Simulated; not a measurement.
**GdIn3 in the AuCu3-type structure**

The computed numbers are results of PBE+U (U_eff = 6 eV on Gd 4f), scalar-relativistic (collinear spin) in a plane-wave PAW code at 420 eV, Γ-centred 6×6×3 mesh, 0.05 eV Gaussian smearing; PAW files: the program's generated set soft_2.

```cif
data_structure
_symmetry_space_group_name_H-M 'P 1'
_symmetry_Int_Tables_number 1
_cell_length_a 4.6721
_cell_length_b 6.6074
_cell_length_c 9.3443
_cell_angle_alpha 45.000
_cell_angle_beta 90.000
_cell_angle_gamma 90.000
_cell_volume 203.97
loop_
_atom_site_label
_atom_site_type_symbol
_atom_site_fract_x
_atom_site_fract_y
_atom_site_fract_z
_atom_site_occupancy
Gd1 Gd 0.00000 0.00000 0.00000 1
In1 In 0.00000 0.50000 0.00000 1
In2 In 0.50000 0.50000 0.75000 1
In3 In 0.50000 0.00000 0.25000 1
Gd2 Gd 0.00000 0.00000 0.50000 1
In4 In 0.00000 0.50000 0.50000 1
In5 In 0.50000 0.50000 0.25000 1
In6 In 0.50000 0.00000 0.75000 1
```

This is a trial structure made by placing the elements on a prototype's sites, so it needn't be the stable form.

Magnetic state: antiferromagnetic, site spin moments Gd 7.19, -7.19 μB.

The cell above was scaled in volume, and shape and atoms were relaxed at each volume within its symmetry. Energies are counted from the cell above.

Cell and atoms are those of this level's equilibrium.

```
V (Å³/atom)  ΔE (meV/atom)  P from the stress (GPa)
     24.094          14.51                     3.54
     24.477           7.37                     2.45
     24.987           1.71                     1.14
     25.497           0.00                    -0.03
     26.007           1.83                    -1.05
     26.517           6.77                    -1.94
     27.281          18.95                    -3.03
     28.046          35.76                    -3.93
```

**Question.** Do the energies and the pressures agree? Compare −ΔE/ΔV between neighbouring points (1 meV/Å³ = 0.1602 GPa) with the mean of their pressures.

**Answer.** 
```
interval (Å³/atom)  −ΔE/ΔV (GPa)  mean P (GPa)
    24.09 to 24.48           3.0           3.0
    24.48 to 24.99           1.8           1.8
    24.99 to 25.50           0.5           0.6
    25.50 to 26.01          -0.6          -0.5
    26.01 to 26.52          -1.6          -1.5
    26.52 to 27.28          -2.6          -2.5
    27.28 to 28.05          -3.5          -3.5
```
They differ by 0.07 GPa at most.

**Question.** What do the two routes give for V0, B0 and B0′?

**Answer.** A third-order Birch–Murnaghan fit of the energies: V0 = 25.47 Å³/atom, B0 = 55 GPa, B0′ = 6.0. A polynomial of P in ln V, with B = −dP/d ln V at P = 0: V0 = 25.48 Å³/atom, B0 = 54 GPa, B0′ = 5.5. B0′ isn't converged to its last digit.

B0·V0 = 55.1 GPa × 25.47 Å³ = 8.75 eV/atom sets the scale: near the minimum ΔE ≈ ½ B0 V0 x², with x = V/V0 − 1, and a pressure of 0.6 GPa squeezes the volume by about 1 %. At the ends of the curve: x = −5.4 % predicts 12.8 meV/atom and the run gives 14.5; x = +10.1 % predicts 44.8 meV/atom and the run gives 35.8. The lopsidedness is anharmonic: atoms resist being pushed together more than being pulled apart.

For elements this heavy, spin–orbit coupling would shift levels and gaps; it isn't included here. The run wasn't fully tested for a lower electronic state. Site moments are of spin, integrated over atomic spheres. The run is a metal.

Run times: 8 of the runs behind this (inputs of 8 atoms) took 48 s to 4.9 min of wall time each (median 52 s), on 2 threads of Arm Neoverse V2. Launch command: `dft run input.yaml --threads 2 --pin off --max-ram 2662MiB --backend cpu --events-out ev --progress --plain --runs-dir out`. The hosts were shared, so the times are rough. The program was a development build.
